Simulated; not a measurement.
# ZrO2 single point

The input, for the program (plane waves, PAW):

```yaml
crystal:
  lattice:
    - [0.0, 5.14730675, 5.14730675]
    - [5.14730675, 0.0, 5.14730675]
    - [5.14730675, 5.14730675, 0.0]
  atoms:
    - { symbol: Zr, position: [0.00380038, 0.00380038, 0.00380038] }
    - { symbol: Zr, position: [0.00380038, 0.00380038, 0.488598859] }
    - { symbol: Zr, position: [0.00380038, 0.488598859, 0.00380038] }
    - { symbol: Zr, position: [0.0, 0.5, 0.5] }
    - { symbol: Zr, position: [0.488598859, 0.00380038, 0.00380038] }
    - { symbol: Zr, position: [0.5, 0.0, 0.5] }
    - { symbol: Zr, position: [0.5, 0.5, 0.0] }
    - { symbol: Zr, position: [0.5, 0.5, 0.5] }
    - { symbol: O, position: [0.125, 0.125, 0.125] }
    - { symbol: O, position: [0.125, 0.125, 0.625] }
    - { symbol: O, position: [0.125, 0.625, 0.125] }
    - { symbol: O, position: [0.125, 0.625, 0.625] }
    - { symbol: O, position: [0.625, 0.125, 0.125] }
    - { symbol: O, position: [0.625, 0.125, 0.625] }
    - { symbol: O, position: [0.625, 0.625, 0.125] }
    - { symbol: O, position: [0.625, 0.625, 0.625] }
    - { symbol: O, position: [0.375, 0.375, 0.375] }
    - { symbol: O, position: [0.375, 0.375, 0.875] }
    - { symbol: O, position: [0.375, 0.875, 0.375] }
    - { symbol: O, position: [0.375, 0.875, 0.875] }
    - { symbol: O, position: [0.875, 0.375, 0.375] }
    - { symbol: O, position: [0.875, 0.375, 0.875] }
    - { symbol: O, position: [0.875, 0.875, 0.375] }
    - { symbol: O, position: [0.875, 0.875, 0.875], spin: 1.0 }
  symmetry: { detect: false, time_reversal: true }
kpoints:
  mp_grid: { grid: [3, 3, 3], shift: [0.0, 0.0, 0.0] }
magnetization:
  spin_polarized: true
scf:
  occupations: { method: fermi_dirac, width: 0.0923 }
  lower_state_search: "off"
  max_iter: 200
hamiltonian:
  pseudopotentials: { kind: paw }
  xc: pbe
  hubbard:
    projectors: all-electron-ortho-atomic
    sites: [{ species: O, l: p, u_eff: 7.66 }]
basis:
  ecutwfc: 420
  fft_grid_basis: typed
total_charge: 1
output:
  forces: true
  stress: true
  eigenvalues: true
  bader: true
  populations: true
  elf: true
  write_potential: true
  volumetric_format: npy
  dos:
    e_range: [-12, 8]
    de: 0.05
    projected: { site_lists: { O: [O], Zr: [Zr] } }
checkpoint:
  read: saved_state
```

The run starts from an earlier solution of this cell. Magnetic state (reached from a saved solution, and it need not be the lowest): O24 up.

Excerpt of what it printed:

```
SCF iter   1: F=—  Δρ=7.05e-3  dr2=8.57e-3  dr2_m=3.37e-2  M=1.000 μB ∫|m|=1.159 μB
SCF iter   2: F=—  Δρ=2.59e-3  dr2=4.14e-3  dr2_m=1.72e-4  M=1.000 μB ∫|m|=1.139 μB
SCF iter   3: F=—  Δρ=4.02e-4  dr2=1.64e-4  dr2_m=8.15e-6  M=1.000 μB ∫|m|=1.139 μB
SCF iter   4: F=—  Δρ=8.75e-5  dr2=2.33e-5  dr2_m=7.26e-7  M=1.000 μB ∫|m|=1.139 μB
SCF iter   5: F=—  Δρ=3.66e-5  dr2=3.96e-6  dr2_m=1.53e-7  M=1.000 μB ∫|m|=1.139 μB
SCF iter   6: F=—  Δρ=2.66e-5  dr2=2.43e-6  dr2_m=8.08e-8  M=1.000 μB ∫|m|=1.139 μB
SCF iter   7: F=—  Δρ=5.32e-6  dr2=1.93e-7  dr2_m=2.40e-9  M=1.000 μB ∫|m|=1.139 μB
SCF iter   8: F=-42552.4489 eV  Δρ=2.05e-6  dr2=3.09e-8  dr2_m=1.25e-9  M=1.000 μB ∫|m|=1.139 μB
Magnetization: 1.0000 μB (96.0000 up, 95.0000 down)
Absolute magnetization: 1.1416 μB (∫|ρ↑−ρ↓|, with the PAW one-centre terms)
Spin contamination: 0.0098 ħ² per cell (⟨S²⟩ above its minimum at these occupations)
Per-site moments (μB) at R_I (Å): [(-0.0032, 0.8914), (-0.0032, 0.8914), (-0.0032, 0.8914), (-0.0010, 0.9194), (-0.0032, 0.8914), (-0.0010, 0.9194), (-0.0010, 0.9194), (-0.0010, 0.9194), (0.0198, 0.8914), (0.0746, 0.9194), (0.0012, 0.9194), (0.0012, 0.9194), (0.0012, 0.9194), (0.0012, 0.9194), (0.0746, 0.9194), (0.0007, 0.9194), (0.0131, 0.9194), (0.0009, 0.9105), (0.0004, 0.9105), (0.0004, 0.9105), (0.0004, 0.9105), (0.0004, 0.9105), (0.0009, 0.9105), (0.7873, 0.9474)]
Free energy (F): -42552.4489 eV
Harris-Foulkes:  -42552.4489 eV  (|F-HF|=4.79e-8)
Internal energy: -42552.4489 eV  (E = F + TS)
E sigma→0 (E₀):  -42552.4489 eV
Entropy (-TS):    0.0000 eV (-0.003 meV/atom)
Fermi energy:    10.7178 eV
--- Per-component energies (eV) ---
  E_band       = -790.8922
  E_kinetic    = 5481.0554
  E_local      = -9371.5285  (includes V_loc(G=0)·N_el)
  E_nonlocal   = 1360.1917
  E_hartree    = 3104.4235
  E_xc         = -2482.2251
  E_vxc        = -3043.9453  (∫ρ·V_xc dr)
  E_hubbard    = 44.1747  (on-site DFT+U / exact-exchange correction)
  E_vhub       = -224.7588  (the Hubbard potential's part of the band-sum identity)
  E_paw        = -26152.2591  (= ΣΔE_a)
  E_vpaw       = -1200.7997  (= ΣTr[D̂ρ^β])
  E_aug_tail   = 0.0414  (compensation charges beyond the density's cutoff)
  E_ewald      = -14536.3228
  E_smearing   =  0.0000  (= −TS)
  E_deformation_potential = 20.9384  (in the stress; not in F)
--- Stress (GPa, compression-positive) ---
        2.3061       0.0000       0.0001
        0.0000       2.3061       0.0002
        0.0001       0.0002      -2.2696
  P = ⅓ Tr σ = 0.7808 GPa (7.808 kbar)
--- Löwdin populations: 24 sites ---
  site symbol       q [e]    m [muB]
     0     Zr     10.1599    -0.0140
     1     Zr     10.1599    -0.0140
     2     Zr     10.1599    -0.0140
     3     Zr     10.1414    -0.0028
     4     Zr     10.1599    -0.0140
     5     Zr     10.1414    -0.0028
     6     Zr     10.1414    -0.0028
     7     Zr     10.1414    -0.0028
     8      O      6.7514     0.0237
     9      O      6.8301     0.0767
    10      O      6.8445     0.0017
    11      O      6.8445     0.0017
    12      O      6.8445     0.0017
    13      O      6.8445     0.0017
    14      O      6.8301     0.0767
    15      O      6.8345     0.0007
    16      O      6.8333     0.0133
    17      O      6.8190     0.0009
    18      O      6.8251     0.0006
    19      O      6.8251     0.0006
    20      O      6.8251     0.0006
    21      O      6.8251     0.0006
    22      O      6.8190     0.0009
    23      O      6.4713     0.8668
  spilling = 0.0049 (of n_electrons = 191.0000)
```

Origin: a cell with a point defect, so it need not be a known compound. Caveats: the state breaks the symmetry of the cell; charged cell with a uniform background.

Cost: the run behind this (24 atoms in its input) needed 2.3 min on 4 threads (processor not recorded). The program was a development build.
